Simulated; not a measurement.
**LuSb: the cell at several levels of theory**

An exercise on one series of results from a longer session: the logs are not shown, and one member is left open.

Program: an electronic-structure code. PAW datasets, plane waves, zero pressure. Simulation only: spin-unpolarised, and no claim that this is the phase found in nature.

## Starting point

In-plane lattice: a = 5.198 Å, b = 5.198 Å, γ = 120.0°; thickness between the outer nuclei 0.40 Å. Near Lu stand 3 Sb at 3.03 Å; near Sb stand 3 Lu at 3.03 Å.

The structure in full:

```xyz
2
Lattice="5.1984 0.0000 0.0000 -2.5992 4.5019 0.0000 0.0000 0.0000 16.0000" Properties=species:S:1:pos:R:3 pbc="T T F"
Lu    0.0000    3.0013    8.0000
Sb    2.5992    1.5006    8.4000
```
Two periodic directions, a and b.

The first run:

input.yaml

```yaml
crystal:
  lattice:
    - [5.1983743321, 0.0, 0.0]
    - [-2.5991871661, 4.50192423, 0.0]
    - [0.0, 0.0, 16.0]
  atoms:
    - { symbol: Lu, position: [0.3333333333, 0.6666666667, 0.5] }
    - { symbol: Sb, position: [0.6666666667, 0.3333333333, 0.525] }
  periodic: [true, true, false]
kpoints:
  mp_grid: { grid: [6, 6, 1] }
hamiltonian:
  xc: pbe
scf:
  occupations: { method: fermi_dirac, width: 0.02 }
relax:
  f_tol: 0.005
  cell: {}
```

Among the steps run: Relaxing with PBE; r2SCAN: cell and atoms; Relaxing with PBEsol; LDA: cell and atoms; Relaxing with HSE06.

One of the session's tables, all rows but one given; the rest of the session is left out.

| level | a (Å) | area (Å²/atom) |
| --- | --- | --- |
| PBE | ? | ? |
| r2SCAN | 4.951 | 10.613 |
| PBEsol | 4.917 | 10.469 |
| LDA | 4.867 | 10.257 |
| HSE06 | 4.967 | 10.681 |

Q: Estimate the row for PBE from the others.

The run gave: a (Å): 4.978; area (Å²/atom): 10.730. In the column «a (Å)» it is the highest.

In words: From the start to the first minimum the area moved by -8.3 %. The area runs from LDA (least) to PBE (most), a spread of 4.6 %, or 2.3 % in length if all axes shared it alike.

Limits of these values: Warnings in the runs' records: band table not solved further, structure snapped to symmetry, slab cell height set, xc potential rough in thin density.

Wall time of the runs with 2 atoms in the input: r2SCAN relaxation, 13 s; LDA relaxation, 15 s; PBE relaxation, 17 s; PBEsol relaxation, 17 s; HSE06 relaxation, 1.8 min. They ran on one NVIDIA H100 GPU, with 2 threads of AMD EPYC 7R13 (Zen 3). Each time covers all that its run computed. The hosts were shared, and the program was a development build.
